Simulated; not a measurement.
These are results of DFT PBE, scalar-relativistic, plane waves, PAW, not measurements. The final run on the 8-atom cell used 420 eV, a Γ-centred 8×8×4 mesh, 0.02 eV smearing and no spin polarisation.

Formation energies are uncorrected and refer to the elements' standard structures at the same level. The references include grey tin.

Problem. Propose a candidate for a monoclinic narrow-gap semiconductor with formula SnGeTe2, with a gap near 0.3 eV, a formation energy near −0.17 eV/atom and a density near 5.96 g/cm³, in a cell of 8 atoms.

Solution. SnGeTe2, space group Pm (No. 6). Sn on its first site has 3 Te at 3.06 Å, 2 Te at 3.25 Å and 1 Te at 3.44 Å; Sn on its second site has 3 Te at 3.07–3.08 Å and 3 Te at 3.26–3.35 Å; Ge on its first site is surrounded by 3 Te at 2.88–2.90 Å, 1 Te at 3.20 Å and 2 Te at 3.46 Å; Te on its first site has 2 Ge at 2.87 Å, 1 Sn at 3.06 Å, 1 Ge at 3.20 Å and 2 Ge at 3.46 Å; 4 more sites not described.

Space group Pm (No. 6). a = 4.547 Å, b = 4.369 Å, c = 12.539 Å, α = 90.00°, β = 92.17°, γ = 90.00°
```tsv
atom	site	symmetry	x	y	z
Sn	1b	m	0.7516	0.5000	0.3666
Sn	1a	m	0.2698	0.0000	0.6211
Ge	1b	m	0.8051	0.5000	0.8717
Ge	1a	m	0.2897	0.0000	0.1146
Te	1b	m	0.7004	0.5000	0.1225
Te	1b	m	0.7424	0.5000	0.6409
Te	1a	m	0.2232	0.0000	0.3757
Te	1a	m	0.2178	0.0000	0.8869
```

The volume per atom is 31.12 Å³ and the density is 5.96 g/cm³. The energy over the elements is −0.174 eV/atom. The gap on the 8×8×4 mesh of the 8-atom cell is 0.32 eV.

It was reached by relaxing an invented guess, and it needn't be the stable form of this composition. Other answers may fit too; this one was computed.

Spin–orbit coupling, which can matter for Te, is left out. Kohn–Sham gaps at this level usually fall short of measured ones. The missing spin–orbit coupling can work the other way here. The reference form of Te is held partly by dispersion forces, which this level lacks. Small gaps are read on the mesh alone, and bands can cross between its points. Symmetry constrained the relaxation, so the result can be a saddle point.

Wall-clock times with 8 atoms in the input, where recorded: PBE single point, 2.8 s; PBE cell relaxation, 39 s. They ran on 4 threads of Intel Xeon 6975P-C (Granite Rapids). Launch command: `dft run input.yaml --threads 4 --pin off --max-ram 8192MiB --backend cpu --events-out ev --progress --plain --runs-dir out`. The times give a sense of scale, and aren't a controlled comparison. The hosts were shared, so the times are rough. The program was a development build.
